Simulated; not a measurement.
## zincblende-structured BiPt

Method: PBE, scalar-relativistic; no spin polarisation; PAW, 420 eV, 10×10×10 k-mesh, Gaussian smearing of 0.05 eV. The datasets are the program's generated set soft_2.

```cif
data_structure
_symmetry_space_group_name_H-M 'P 1'
_symmetry_Int_Tables_number 1
_cell_length_a 4.4136
_cell_length_b 4.4136
_cell_length_c 4.4136
_cell_angle_alpha 60.000
_cell_angle_beta 60.000
_cell_angle_gamma 60.000
_cell_volume 60.79
loop_
_atom_site_label
_atom_site_type_symbol
_atom_site_fract_x
_atom_site_fract_y
_atom_site_fract_z
_atom_site_occupancy
Pt1 Pt 0.00000 0.00000 0.00000 1
Bi1 Bi 0.25000 0.25000 0.25000 1
```

This is a trial structure; measured cells of the compound in the Crystallography Open Database are in space group P63/mmc.

The geometry was relaxed with PBE and stays fixed; the gap of the first row includes a band path, the others are on their meshes. A negative pressure means that the level wants a smaller cell.

```
level    k-mesh  gap (eV)  P (GPa)  rough cost (core-min)
  PBE  10×10×10     metal      0.0                      –
```

Problem. What do the gap and the pressure become under r²SCAN (10×10×10, 500 eV)?

Solution. Gap zero (metallic), pressure -2.5 GPa; cost about 16 core-seconds.

Problem. What do the gap and the pressure become under PBEsol (10×10×10)?

Solution. Gap zero (metallic), pressure -3.4 GPa; cost of the order of 6 core-seconds.

Problem. What do the gap and the pressure become under HSE06 (6×6×6)?

Solution. Gap zero (metallic), pressure -3.1 GPa; cost about 50 core-seconds.

Problem. Give the gap and the pressure for LDA (10×10×10).

Solution. Gap zero (metallic), pressure -5.3 GPa; cost of the order of 5 core-seconds.

Problem. What do the gap and the pressure become under PBE with spin–orbit coupling (10×10×10)?

Solution. Gap zero (metallic), pressure 0.0 GPa; cost roughly 40 core-seconds.

**Why the levels differ.**

To first order a pressure P at this geometry moves the equilibrium volume by ΔV/V ≈ P/B0, with B0 = 67 GPa from PBE's equation of state: r²SCAN −2.51/66.9 = −3.7 %, about 29.3 Å³/atom; PBEsol −3.44/66.9 = −5.1 %, about 28.8 Å³/atom; LDA −5.29/66.9 = −7.9 %, about 28.0 Å³/atom; HSE06 −3.05/66.9 = −4.6 %, about 29.0 Å³/atom (from 30.40). These are estimates, not relaxations, and those over 6 % overshoot where the cell shrinks, since it stiffens.

The pressures rise from LDA over PBEsol to PBE. The gradient terms favour an uneven density and so weaken the binding; PBEsol's are smaller than PBE's, and LDA has none.

The hybrid's mesh is coarser. The hybrid's pressure is less tightly converged. Pressures are a third of the stress tensor's trace; costs are rough, on shared cores (Arm Neoverse V2).
